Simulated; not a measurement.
**YPt₅, a known structure type with other elements, at an estimated volume**

```
Y Pt
1.0
     5.38986    0.00000    0.00000
    -2.69493    4.66775    0.00000
     0.00000    0.00000    4.49085
Y Pt
1 5
Cartesian
  0.0000 0.0000 0.0000
  2.6949 0.0000 2.2454
  1.3475 2.3339 2.2454
  -1.3475 2.3339 2.2454
  -0.0003 3.1120 0.0000
  2.6947 1.5558 0.0000
```

Single point with PBE, no spin polarisation. Cutoff 420 eV, PAW datasets, 7×7×8 Γ-centred k mesh, cold filling (width 0.2966 eV).

**Charges.** Bader charges in e: Y +1.91, Pt -0.46 to -0.33. In the mean Y gives up most and Pt takes most.
**Stress.** The pressure is -3.9 GPa (compression positive), so with the atoms held at these fractions the cell would first shrink.
**Electronic structure.** It is a metal, with about 4.4 states/eV a cell as the mean within 0.25 eV of the Fermi level, mostly Pt d (79 %).
**Formation energy.** -0.67 eV an atom against the elements' usual phases (free molecules for gases, crystals otherwise, with no correction for O₂ or N₂), so it is bound against them; other compounds may still compete. Relaxing would lower it.
**Contacts.** Pt–Pt at 2.69 Å: least valence density 0.44 e/Å³ and ELF 0.31 there. Y–Pt at 3.11 Å: least valence density 0.18 e/Å³ and ELF 0.14 there. These are pseudo-fields; inside the PAW spheres they differ from the all-electron ones.

Origin: a known structure type with other elements, at an estimated volume, so it need not be a known compound. Caveats: wide smearing.

Cost: the run behind this (6 atoms in its input) needed 60 s (wall time) on one thread (processor not recorded). The program was a development build.
